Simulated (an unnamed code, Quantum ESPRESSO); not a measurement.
# 2H-WSe2, layer by layer, part 4 of 9

What does each added layer of 2H-WSe2 bring in screening, and what does it do to the gap?

Quantum ESPRESSO 7.5; plane-wave DFT, LDA, GBRV ultrasoft pseudopotentials; geometry by the unnamed code with PAW datasets.

So far. Step 6 (Potential by pp.x, 1 layer): The slope in the vacuum is 0.100 eV/Å for an applied 0.10 V/Å, as it should be. Step 7 (Band structure, 1 layer: no field): Along this path the valence top lies at K and the conduction bottom at K.

### 9. Relaxation with the unnamed code, 2 layers

Level of this step: plane-wave DFT, PBE-D3(BJ), unnamed-code PAW (unnamed code).

System of this step: 2H-WSe2, 2 layers, AA' stacking. The cell holds 6 atoms: 4 Se and 2 W. Cell: a = 3.320 Å, b = 3.320 Å, c = 27.781 Å, α = 90.0°, β = 90.0°, γ = 120.0°. It derives from WSe2. Vacuum lies along c.

Contents of input.yaml:

```yaml
crystal:
  lattice:
    - [3.32, 0.0, 0.0]
    - [-1.66, 2.8752043406, 0.0]
    - [0.0, 0.0, 27.7806958678]
  atoms:
    - { symbol: Se, position: [0.3333333333, 0.6666666667, 0.3059678577] }
    - { symbol: W, position: [0.0, 0.0, 0.3732870485] }
    - { symbol: Se, position: [0.3333333333, 0.6666666667, 0.4406062394] }
    - { symbol: Se, position: [0.0, 0.0, 0.5593937606] }
    - { symbol: W, position: [0.3333333333, 0.6666666667, 0.6267129515] }
    - { symbol: Se, position: [0.0, 0.0, 0.6940321423] }
kpoints:
  mp_grid: { grid: [12, 12, 1] }
hamiltonian:
  xc: pbe
  dispersion: d3bj
scf:
  occupations: { method: fermi_dirac, width: 0.05 }
  convergence: { dr2_threshold: 1.0e-08 }
efield:
  axis: 3
  dipole_correction: true
  ramp_position: 0.97
  ramp_width: 0.04
relax:
  f_tol: 0.01
  cell: { fix: [c, alpha, beta] }
output:
  write_potential: true
  write_density: true
  volumetric_format: npy
```

Command:

```
> dft run input.yaml --threads 8 --pin off --max-ram 16384MiB --backend cpu --events-out ev --progress --plain --runs-dir out
```

Numbers of over 12 decimals in the logs are rounded to 6 here.

Output:

```text
[...]
Crystal: 6 atoms, lattice volume = 265.186 Å³
Basis set: ecut = 420 eV, 5253 PW (Γ), exchange–correlation on 48×48×384 points (8 copies of the dense FFT grid, shifted against one another)
Bands: 56, of which v1, the nominal top of the filled ones, is band 46 counted from 1 (45 counted from 0)
Symmetry: 6 space group operations
k-points: 19 of 144 (time reversal used)
[...]
SCF iter   1: F=—  HF=-42650.453609 eV  |F-HF|=—  |Δ(HF+E_count)|=         —  Δρ=3.63e-3  dr2=8.48e-2  ethr=1.77e-3  p=-0.000 e·Å  D=-1.21e-5 V/Å  ΔV_dip=0.00 eV  dr2_dipole=2.64e-10  V_vac-E_F(+/−)=4.47/4.47 eV  ⟨swp⟩=8.5  Hψ=4177  notcnv=0
[...]
SCF iter  11: F=-42650.459816 eV  HF=-42650.459816 eV  |F-HF|=7.83e-9  |Δ(HF+E_count)|=   7.33e-9  Δρ=7.28e-7  dr2=9.36e-9  ethr=1.09e-11  p=0.000 e·Å  D=4.86e-6 V/Å  ΔV_dip=-0.00 eV  dr2_dipole=4.11e-9  V_vac-E_F(+/−)=4.46/4.46 eV  ⟨swp⟩=9.4  Hψ=6373  notcnv=0
SCF 1 converged in 11 iterations: F = -42650.459816 eV  dr2 = 9.36e-9
[...]
relax step   1: F+E_penalty+E_count = -42650.45981552 eV  Δ(F+E_penalty+E_count) = +0.000e0 eV  max|allowed force component| = 2.628e0 eV/Å  Δτ_max = 0.0000 Å  P = -7.281 GPa  Ω = 265.186 Å³  fix = [c, alpha, beta]  reactions: c -12.157 GPa  (11 SCF iters, accepted)
Crystal: 6 atoms, lattice volume = 258.617 Å³
Basis set: ecut = 420 eV, 5169 PW (Γ), exchange–correlation on 48×48×384 points (8 copies of the dense FFT grid, shifted against one another)
[...]
SCF iter  11: F=-42651.587393 eV  HF=-42651.587393 eV  |F-HF|=3.24e-9  |Δ(HF+E_count)|=  2.98e-10  Δρ=7.06e-7  dr2=4.61e-9  ethr=1.09e-11  p=0.000 e·Å  D=3.62e-6 V/Å  ΔV_dip=-0.00 eV  dr2_dipole=7.85e-10  V_vac-E_F(+/−)=4.32/4.32 eV  ⟨swp⟩=9.1  Hψ=6425  notcnv=0
SCF 2 converged in 11 iterations: F = -42651.587393 eV  dr2 = 4.61e-9
relax step   2: F+E_penalty+E_count = -42651.58739325 eV  Δ(F+E_penalty+E_count) = -1.128e0 eV  max|allowed force component| = 1.994e-1 eV/Å  Δτ_max = 0.1950 Å  P = +0.208 GPa  Ω = 258.617 Å³  energy of the carried Pulay correction = +4.648e-4 eV  fix = [c, alpha, beta]  reactions: c +0.062 GPa  (11 SCF iters, accepted)
Crystal: 6 atoms, lattice volume = 258.625 Å³
[...]
SCF iter  12: F=-42651.638773 eV  HF=-42651.638773 eV  |F-HF|=2.55e-10  |Δ(HF+E_count)|=   1.89e-9  Δρ=3.21e-7  dr2=1.32e-9  ethr=1.09e-11  p=-0.000 e·Å  D=-1.78e-6 V/Å  ΔV_dip=0.00 eV  dr2_dipole=3.30e-10  V_vac-E_F(+/−)=4.33/4.33 eV  ⟨swp⟩=7.3  Hψ=6310  notcnv=0
SCF 3 converged in 12 iterations: F = -42651.638773 eV  dr2 = 1.32e-9
relax step   3: F+E_penalty+E_count = -42651.63877295 eV  Δ(F+E_penalty+E_count) = -5.138e-2 eV  max|allowed force component| = 8.783e-2 eV/Å  Δτ_max = 0.1947 Å  P = -0.251 GPa  Ω = 258.625 Å³  energy of the carried Pulay correction = +4.643e-4 eV  fix = [c, alpha, beta]  reactions: c -0.667 GPa  (12 SCF iters, accepted)
[...]
relax step   4: F+E_penalty+E_count = -42651.64862126 eV  Δ(F+E_penalty+E_count) = -9.848e-3 eV  max|allowed force component| = 4.396e-2 eV/Å  Δτ_max = 0.0583 Å  P = -0.143 GPa  Ω = 259.135 Å³  energy of the carried Pulay correction = +4.278e-4 eV  fix = [c, alpha, beta]  reactions: c -0.327 GPa  (9 SCF iters, accepted)
[...]
relax step   5: F+E_penalty+E_count = -42651.64778805 eV  Δ(F+E_penalty+E_count) = +8.332e-4 eV  max|allowed force component| = 1.111e-1 eV/Å  Δτ_max = 0.1398 Å  P = +0.145 GPa  Ω = 258.050 Å³  energy of the carried Pulay correction = +5.055e-4 eV  fix = [c, alpha, beta]  (10 SCF iters, rejected (line search))
[...]
relax step   6: F+E_penalty+E_count = -42651.65441641 eV  Δ(F+E_penalty+E_count) = -5.795e-3 eV  max|allowed force component| = 9.246e-3 eV/Å  Δτ_max = 0.0619 Å  P = -0.028 GPa  Ω = 259.118 Å³  energy of the carried Pulay correction = +4.290e-4 eV  fix = [c, alpha, beta]  reactions: c -0.083 GPa  (10 SCF iters, accepted)
[...]
relax step   7: F+E_penalty+E_count = -42651.65469677 eV  Δ(F+E_penalty+E_count) = -2.804e-4 eV  max|allowed force component| = 4.962e-3 eV/Å  Δτ_max = 0.0217 Å  P = -0.004 GPa  Ω = 259.216 Å³  energy of the carried Pulay correction = +4.219e-4 eV  fix = [c, alpha, beta]  reactions: c +0.001 GPa  (10 SCF iters, accepted)
[...]
SCF iter   4: F=-42651.654199 eV  HF=-42651.654199 eV  |F-HF|=5.35e-9  |Δ(HF+E_count)|=  8.66e-10  Δρ=1.12e-6  dr2=5.59e-9  ethr=1.09e-11  p=0.000 e·Å  D=5.57e-6 V/Å  ΔV_dip=-0.00 eV  dr2_dipole=1.10e-9  V_vac-E_F(+/−)=4.31/4.31 eV  ⟨swp⟩=13.6  Hψ=7247  notcnv=0
SCF 8 converged in 4 iterations: F = -42651.654199 eV  dr2 = 5.59e-9
relax step   8: F+E_penalty+E_count = -42651.65419865 eV  Δ(F+E_penalty+E_count) = +4.981e-4 eV  max|allowed force component| = 4.888e-3 eV/Å  Δτ_max = 0.0000 Å  P = -0.002 GPa  Ω = 259.216 Å³  fix = [c, alpha, beta]  reactions: c +0.004 GPa  stress off target by 5.09e-3 GPa on what of the cell is left free  SCF on the basis re-selected at this cell (its energy is not comparable with the rows above)  (4 SCF iters)
basis re-selected at this cell: Δ(F+E_penalty+E_count) = +4.981e-4 eV, ΔP = +0.002 GPa vs the last step (what re-selecting the basis moved, of the pressure what is left beyond the Pulay correction that the steps carried, after the strain that the cell walked since its last selection, with what the two solves' SCF thresholds leave and, on support functions, any second-order correction that the steps lacked; it is no m [...]
SCF converged after 4 iterations
Free energy (F): -42651.654199 eV
[...]
Internal energy: -42651.654198 eV  (E = F + TS)
E sigma→0 (E₀):  -42651.654199 eV
Entropy (-TS):   -0.000000 eV (-0.000 meV/atom)
Fermi energy:    4.000064 eV
Dipole field:    D = -0.000034 V/Å  (p = -0.000048 e·Å, saw-weighted, corrected)
Work function:   Φ+ = 4.3121 eV   Φ− = 4.3112 eV
[...]
--- Forces (eV/Å), atoms counted from 1 ---
  atom   1  Se     0.00000000    -0.00000000     0.00027681
  atom   2  W      0.00000000     0.00000000    -0.00108010
  atom   3  Se     0.00000000    -0.00000000    -0.00487522
  atom   4  Se     0.00000000     0.00000000     0.00489140
  atom   5  W      0.00000000    -0.00000000     0.00105891
  atom   6  Se     0.00000000     0.00000000    -0.00025312
  max |Σ_I F_I| component: 1.87e-5 eV/Å
--- Stress (GPa, compression-positive) ---
       -0.005088       0.000000       0.000000
        0.000000      -0.005088      -0.000000
        0.000000      -0.000000       0.004384
  P = ⅓ Tr σ = -0.0019 GPa (-0.019 kbar)
--- Band table (eV; the first three rows and the last of 19) ---
  k-point 0: bands = [... 42 lower, 2.0996, 2.0996, 2.6517, 3.3947, 6.1984, 6.1984, 6.2511, 6.2511, ... 6 higher]
  k-point 1: bands = [... 42 lower, 2.0408, 2.1935, 2.6555, 3.2658, 5.9493, 5.9895, 6.0094, 6.0730, ... 6 higher]
  k-point 2: bands = [... 42 lower, 1.7771, 2.0965, 2.5652, 2.8316, 5.2665, 5.5474, 5.7795, 5.8540, ... 6 higher]
  k-point 18: bands = [... 42 lower, 0.8792, 0.8792, 3.1601, 3.3104, 4.9342, 4.9343, 5.6533, 6.3312, ... 6 higher]
--- Relaxed structure (7 steps of the walk, 6 accepted, 1 SCFs on fresh bases) ---
[...]
cell:  # Å, volume = 259.2165 Å³
    - [3.282422, 0, 0]
    - [-1.641211, 2.842661, 0]
    - [0, 0, 27.7806958678]
  atoms:
    - { symbol: Se, position: [0.333333, 0.666667, 0.324256] }
    - { symbol: W, position: [0, -2.775557561562892e-17, 0.384910] }
    - { symbol: Se, position: [0.333333, 0.666667, 0.445539] }
    - { symbol: Se, position: [0, -2.7755575615628914e-17, 0.554461] }
    - { symbol: W, position: [0.333333, 0.666667, 0.615090] }
    - { symbol: Se, position: [0, -2.7755575615628914e-17, 0.675744] }
```

The job ended after 25 s (8 threads of Arm Neoverse V2, shared host; peak memory 1 GiB).

Relaxation path:

```
step  energy less that of the first step (eV)  largest force component (eV/Å)  pressure (GPa)  volume (Å³)
   1                                   0.0000                          2.6281           -7.28       265.19
   2                                  -1.1276                          0.1994            0.21       258.62
   3                                  -1.1790                          0.0878           -0.25       258.63
   4                                  -1.1888                          0.0440           -0.14       259.13
   5                                  -1.1880                          0.1111            0.14       258.05
   6                                  -1.1946                          0.0092           -0.03       259.12
   7                                  -1.1949                          0.0050            0.00       259.22
  8*                                  -1.1944                          0.0049            0.00       259.22
```

Relaxation steps marked * repeat the geometry before them on a plane-wave basis chosen anew for their cell, so energy and pressure can jump there. Relaxation step 5 was tried and not accepted.

Forces are held to the 6 operations that the run works with; a distortion that breaks them can't arise in this run.

```
cell as run  before  after  change
      a (Å)   3.320  3.282  -1.1 %
      b (Å)   3.320  3.282  -1.1 %
```

The atoms that moved most (Å, along periodic axes as changes of fractional coordinates times the final cell, across vacuum about the mean position):

```
atom     dx     dy      dz  length
 Se6  0.000  0.000  -0.508   0.508
 Se1  0.000  0.000   0.508   0.508
  W2  0.000  0.000   0.323   0.323
  W5  0.000  0.000  -0.323   0.323
 Se4  0.000  0.000  -0.137   0.137
 Se3  0.000  0.000   0.137   0.137
```

Final coordinates:

```xyz
6
Lattice="3.2824 0.0000 0.0000 -1.6412 2.8427 0.0000 0.0000 0.0000 27.7807" Properties=species:S:1:pos:R:3
Se    0.0000    1.8951    9.0081
W     0.0000    0.0000   10.6931
Se    0.0000    1.8951   12.3774
Se    0.0000    0.0000   15.4033
W     0.0000    1.8951   17.0876
Se    0.0000    0.0000   18.7726
```

This step gave:

```
free energy                                                      : -42651.6542 eV
Fermi energy                                                     : 4.000 eV
gap by band count                                                : 1.278 eV
dipole along the normal                                          : -4.81e-5 e·Å
vacuum level at the upper face over a Fermi level inside the gap : 4.312 eV
vacuum level at the lower face over a Fermi level inside the gap : 4.311 eV
```

### 10. SCF with pw.x, 2 layers: no field

Level of this step: plane-wave DFT, LDA, GBRV ultrasoft pseudopotentials (Quantum ESPRESSO 7.5).

Contents of n2.f0.in:

```
&control
  prefix = 'n2.f0'
  outdir = './out'
  pseudo_dir = './pseudo'
  calculation = 'scf'
  tprnfor = .true.
  tefield = .true.
  dipfield = .true.
/
&system
  ibrav = 0
  nat = 6
  ntyp = 2
  ecutwfc = 40
  ecutrho = 200
  occupations = 'smearing'
  smearing = 'fd'
  degauss = 0.004
  edir = 3
  emaxpos = 0.97
  eopreg = 0.04
  eamp = 0.0
  nbnd = 30
/
&electrons
  conv_thr = 1e-09
  mixing_beta = 0.4
  electron_maxstep = 120
  mixing_mode = 'plain'
/
ATOMIC_SPECIES
  Se  78.9710  se_lda_v1.uspp.F.UPF
  W   183.8400  w_lda_v1.2.uspp.F.UPF
CELL_PARAMETERS angstrom
  3.28242202576992 -0.00000000000000 -0.00000000000000
  -1.64121101288496 2.84266086025833 0.00000000000000
  -0.00000000000000 0.00000000000000 27.78069586780000
ATOMIC_POSITIONS crystal
  Se  0.333333333333 0.666666666667 0.324256265928
  W   -0.000000000000 -0.000000000000 0.384909598518
  Se  0.333333333333 0.666666666667 0.445538836859
  Se  0.000000000000 -0.000000000000 0.554461153087
  W   0.333333333333 0.666666666667 0.615090441544
  Se  0.000000000000 -0.000000000000 0.675743704064
K_POINTS automatic
  12 12 1 0 0 0
```

Command:

```
> OMP_NUM_THREADS=1 mpirun -n 8 pw.x -nk 8 -in n2.f0.in > n2.f0.out
```

Output:

```text
[banner, memory and clock lines left out]
Program PWSCF v.7.5 starts
[...]
number of electrons       =        52.00
     number of Kohn-Sham states=           30
     kinetic-energy cutoff     =      40.0000  Ry
     charge density cutoff     =     200.0000  Ry
[...]
number of k points=    74  Fermi-Dirac smearing, width (Ry)=  0.0040
[...]
Dense  grid:    83253 G-vectors     FFT dimensions: (  27,  27, 240)
[...]
negative rho (up, down):  1.201E-01 0.000E+00
[...]
Starting wfcs are   42 randomized atomic wfcs
[...]
negative rho (up, down):  1.222E-01 0.000E+00
[...]
estimated scf accuracy    <       0.15138376 Ry
[...]
negative rho (up, down):  1.233E-01 0.000E+00
[...]
estimated scf accuracy    <       0.04755872 Ry
[...]
negative rho (up, down):  1.247E-01 0.000E+00
[...]
estimated scf accuracy    <       0.03241234 Ry
[...]
negative rho (up, down):  1.251E-01 0.000E+00
[...]
estimated scf accuracy    <       0.02019067 Ry
[...]
negative rho (up, down):  1.260E-01 0.000E+00
[...]
estimated scf accuracy    <       0.00089995 Ry
[...]
negative rho (up, down):  1.260E-01 0.000E+00
[...]
estimated scf accuracy    <       0.00069986 Ry
[...]
negative rho (up, down):  1.261E-01 0.000E+00
[...]
estimated scf accuracy    <       0.00016976 Ry
[...]
negative rho (up, down):  1.260E-01 0.000E+00
[...]
estimated scf accuracy    <       0.00003593 Ry
[...]
negative rho (up, down):  1.260E-01 0.000E+00
[...]
estimated scf accuracy    <       0.00001377 Ry
[...]
negative rho (up, down):  1.260E-01 0.000E+00
[...]
estimated scf accuracy    <       0.00000253 Ry
[...]
negative rho (up, down):  1.260E-01 0.000E+00
[...]
estimated scf accuracy    <       0.00000025 Ry
[...]
negative rho (up, down):  1.260E-01 0.000E+00
[...]
estimated scf accuracy    <       0.00000006 Ry
[...]
negative rho (up, down):  1.260E-01 0.000E+00
[...]
Total length         50.3980 bohr
[...]
estimated scf accuracy    <       0.00000004 Ry
[...]
negative rho (up, down):  1.260E-01 0.000E+00
[...]
Computed dipole along edir(3) :
        Dipole                0.0000 Ry au,          0.0000 Debye
        Dipole field          0.0000 Ry au,
        Potential amp.       -0.0000 Ry
        Total length         50.3980 bohr
[...]
the Fermi energy is     2.8030 ev
!    total energy              =    -491.46651559 Ry
     estimated scf accuracy    <          2.9E-10 Ry
     smearing contrib. (-TS)   =      -0.00000007 Ry
     internal energy E=F+TS    =    -491.46651552 Ry
[...]
one-electron contribution =   -3060.05665903 Ry
     hartree contribution      =    1535.22584155 Ry
     xc contribution           =    -199.42354580 Ry
     ewald contribution        =    1232.78784777 Ry
     electric field correction =       0.00000000 Ry
     convergence has been achieved in  14 iterations
     negative rho (up, down):  1.260E-01 0.000E+00
[...]
Total force =     0.039584     Total SCF correction =     0.000070
[...]
```

Read from the output:

* free energy: -6686.7426 eV
* Fermi energy: 2.803 eV
* dipole along the normal: 0 e·Å
* valence top, on the run's zero: 2.227 eV
* conduction bottom, on the run's zero: 3.453 eV
* gap by band count: 1.227 eV

### 11. Electrostatic potential, 2 layers

Contents of n2.f0.pot.in:

```
&inputpp
  prefix = 'n2.f0'
  outdir = './out'
  filplot = 'n2.f0.pot.dat'
  plot_num = 11
/
```

Command:

```
> OMP_NUM_THREADS=1 mpirun -n 8 pp.x -in n2.f0.pot.in > n2.f0.pot.out
```

This step gave:

* slope of the potential above: 4.94e-5 eV/Å
* upper vacuum line continued to the top atoms, over the valence top: 5.187 eV
* slope of the potential below: -4.47e-5 eV/Å
* lower vacuum line continued to the bottom atoms, over the valence top: 5.187 eV
* vacuum level at the upper face over the valence top of the mesh: 5.187 eV
* vacuum level at the lower face over the valence top of the mesh: 5.187 eV

### 12. Ground state, 2 layers: field 0.1 V/Å

n2.f1.in is the input of step 10 with these lines changed:

```diff
@@ -1,3 +1,3 @@
 &control
-  prefix = 'n2.f0'
+  prefix = 'n2.f1'
   outdir = './out'
@@ -21,3 +21,3 @@
   eopreg = 0.04
-  eamp = 0.0
+  eamp = 0.00194469
   nbnd = 30
@@ -29,2 +29,3 @@
   mixing_mode = 'plain'
+  startingpot = 'file'
 /
```

Command:

```
> cp -r out/n2.f0.save out/n2.f1.save
> OMP_NUM_THREADS=1 mpirun -n 8 pw.x -nk 8 -in n2.f1.in > n2.f1.out
```

Output:

```text
[banner, memory and clock lines left out]
Program PWSCF v.7.5 starts
[...]
number of electrons       =        52.00
     number of Kohn-Sham states=           30
     kinetic-energy cutoff     =      40.0000  Ry
     charge density cutoff     =     200.0000  Ry
[...]
number of k points=    74  Fermi-Dirac smearing, width (Ry)=  0.0040
[...]
Dense  grid:    83253 G-vectors     FFT dimensions: (  27,  27, 240)
[...]
The initial density is read from file :
[...]
negative rho (up, down):  1.260E-01 0.000E+00
[...]
Starting wfcs are   42 randomized atomic wfcs
[...]
negative rho (up, down):  1.261E-01 0.000E+00
[...]
estimated scf accuracy    <       0.02591645 Ry
[...]
negative rho (up, down):  1.261E-01 0.000E+00
[...]
estimated scf accuracy    <       0.92056695 Ry
[...]
negative rho (up, down):  1.261E-01 0.000E+00
[...]
estimated scf accuracy    <       0.00605423 Ry
[...]
negative rho (up, down):  1.261E-01 0.000E+00
[...]
estimated scf accuracy    <       0.00149613 Ry
[...]
negative rho (up, down):  1.261E-01 0.000E+00
[...]
estimated scf accuracy    <       0.00085645 Ry
[...]
negative rho (up, down):  1.260E-01 0.000E+00
[...]
estimated scf accuracy    <       0.00062596 Ry
[...]
negative rho (up, down):  1.260E-01 0.000E+00
[...]
estimated scf accuracy    <       0.00027423 Ry
[...]
negative rho (up, down):  1.260E-01 0.000E+00
[...]
estimated scf accuracy    <       0.00014130 Ry
[...]
negative rho (up, down):  1.260E-01 0.000E+00
[...]
estimated scf accuracy    <       0.00007974 Ry
[...]
negative rho (up, down):  1.260E-01 0.000E+00
[...]
estimated scf accuracy    <       0.00000762 Ry
[...]
negative rho (up, down):  1.260E-01 0.000E+00
[...]
estimated scf accuracy    <       0.00000131 Ry
[...]
negative rho (up, down):  1.260E-01 0.000E+00
[...]
estimated scf accuracy    <       0.00000009 Ry
[...]
negative rho (up, down):  1.260E-01 0.000E+00
[...]
estimated scf accuracy    <       0.00000004 Ry
[...]
negative rho (up, down):  1.260E-01 0.000E+00
[...]
estimated scf accuracy    <          7.4E-09 Ry
[...]
negative rho (up, down):  1.260E-01 0.000E+00
[...]
Computed dipole along edir(3) :
        Dipole                0.1095 Ry au,          0.2783 Debye
        Dipole field          0.0008 Ry au,
        E field amplitude [Ha a.u.]:  1.9447E-03
        Potential amp.        0.1167 Ry
        Total length         50.3980 bohr
[...]
the Fermi energy is     2.8191 ev
!    total energy              =    -491.46672859 Ry
     estimated scf accuracy    <          2.8E-10 Ry
     smearing contrib. (-TS)   =      -0.00000007 Ry
     internal energy E=F+TS    =    -491.46672851 Ry
[...]
one-electron contribution =   -3060.05570382 Ry
     hartree contribution      =    1535.22498204 Ry
     xc contribution           =    -199.42351480 Ry
     ewald contribution        =    1232.78784777 Ry
     electric field correction =      -0.00033970 Ry
     convergence has been achieved in  15 iterations
     negative rho (up, down):  1.260E-01 0.000E+00
[...]
Total force =     0.039568     Total SCF correction =     0.000080
[...]
```

Read from the output:

* free energy: -6686.7455 eV
* Fermi energy: 2.819 eV
* dipole along the normal: 0.05794 e·Å
* valence top, on the run's zero: 2.244 eV
* conduction bottom, on the run's zero: 3.467 eV
* gap by band count: 1.222 eV

### 13. Electrostatic potential, 2 layers

Contents of n2.f1.pot.in:

```
&inputpp
  prefix = 'n2.f1'
  outdir = './out'
  filplot = 'n2.f1.pot.dat'
  plot_num = 11
/
```

Command:

```
> OMP_NUM_THREADS=1 mpirun -n 8 pp.x -in n2.f1.pot.in > n2.f1.pot.out
```

Numbers from this step:

```
slope of the potential above                                          : 0.1000 eV/Å
upper vacuum line continued to the top atoms, over the valence top    : 5.112 eV
slope of the potential below                                          : 0.09995 eV/Å
lower vacuum line continued to the bottom atoms, over the valence top : 5.259 eV
```

The slope in the vacuum is 0.100 eV/Å for an applied 0.10 V/Å, as it should be.

[end of part 4 of 9]

[Logs are printed without paths, hosts, clocks, repeated set-up lines and the standing remarks that a program may print on its own settings, such as how far it seeks lower states.]

[Hosts, paths, dates, database ids (printed as entryN), source tags and the programs' standing remarks are cut or masked in the printed files.]

[Maps of the electrostatic potential energy from the unnamed code leave out the sawtooth potential of an applied field or a dipole correction, so their vacuum need not be flat; planar profiles and work functions include it.]
